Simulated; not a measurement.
The calculation used DFT PBE, scalar-relativistic, plane waves, PAW, and for the lanthanide a 4f-in-core norm-conserving potential. Cutoff 660 eV, Γ-centred meshes of about 0.25 Å⁻¹ or finer for metals and 0.3 Å⁻¹ for insulators (2π included), Gaussian smearing. No spin polarisation.

All energies are static (0 K, no zero-point motion).

Two relaxed structures of NdBi₂S₃:

A.

```
CELL_PARAMETERS angstrom
-2.80858 2.80858 5.78125
2.80858 -2.80858 5.78125
2.80858 2.80858 -5.78125
ATOMIC_POSITIONS crystal
Nd 0.15206 0.15206 0.00000
Bi 0.85056 0.35056 0.50000
Bi 0.35056 0.85056 0.50000
S 0.62735 0.12735 0.50000
S 0.12735 0.62735 0.50000
S 0.90340 0.90340 0.00000
```

B.

```
CELL_PARAMETERS angstrom
4.51563 0.00000 0.00000
-2.25781 3.91065 0.00000
0.00000 0.00000 9.18194
ATOMIC_POSITIONS crystal
Nd 0.00000 0.00000 0.00000
Bi 0.33333 0.66667 0.37460
Bi 0.66667 0.33333 0.62540
S 0.33333 0.66667 0.85254
S 0.66667 0.33333 0.14746
S 0.00000 0.00000 0.50000
```

Problem. Which is lower in energy, and by how much?

Solution. A is lower, by 99 meV/atom. A has space group I4mm (No. 107), 30.4 Å³/atom and no gap on its mesh; B has space group P-3m1 (No. 164), 27.0 Å³/atom and no gap. Counting S atoms around Bi and Nd (those within 1.25 times the shortest such distance or 1.15 times the sum of covalent radii, 1.27 where that leaves under three; a plus sign parts nearer from farther groups), A has Nd 5, Bi 1+2+1 and B has Nd 6, Bi 3+3. The lower one is the more open, so pressure narrows the difference. In A, around Nd lie 5 S at 2.82–2.88 Å and 4 Bi at 3.63 Å; Bi is surrounded by 1 S at 2.58 Å, 2 S at 2.87 Å, 1 S at 3.20 Å and 2 Nd at 3.63 Å; around S on a site of symmetry 2mm lie 1 Bi at 2.58 Å, 2 Nd at 2.82 Å and 1 Bi at 3.20 Å; 1 more site not described. In B, Nd has 6 S at 2.94 Å; Bi has 3 S at 2.85 Å, 3 S at 3.34 Å and 3 Bi at 3.48 Å; S on a site of symmetry 3m is surrounded by 3 Nd at 2.94 Å and 3 Bi at 3.34 Å; 1 more site not described. Both come from trial cells of a structure search.

Spin–orbit coupling, which can matter for Bi, is left out. In I4mm, P-3m1 an odd number of valence electrons (the lanthanide is held trivalent, its 4f shell in the core) allows no gap without spin; another valence of the lanthanide, a larger cell or a magnetic state could open one. Cells relaxed within their symmetry can be saddle points.

The lanthanide is trivalent by construction, without f bands, f moments or other valences.

Wall-clock times, where recorded: PBE cell relaxation (2 runs, 6 atoms), 58 to 84 s each on one thread of AMD EPYC 9R45 (Zen 5); PBE phonon run, 5.2 min on 3 threads of Intel Xeon 6975P-C (Granite Rapids). Launch command of the longest: `dft run input.yaml --threads 3 --pin off --max-ram 8448MiB --backend cpu --events-out ev --progress --plain --runs-dir out`. Each time covers all that its run computed. The hosts were shared with other jobs. The program was a development build.
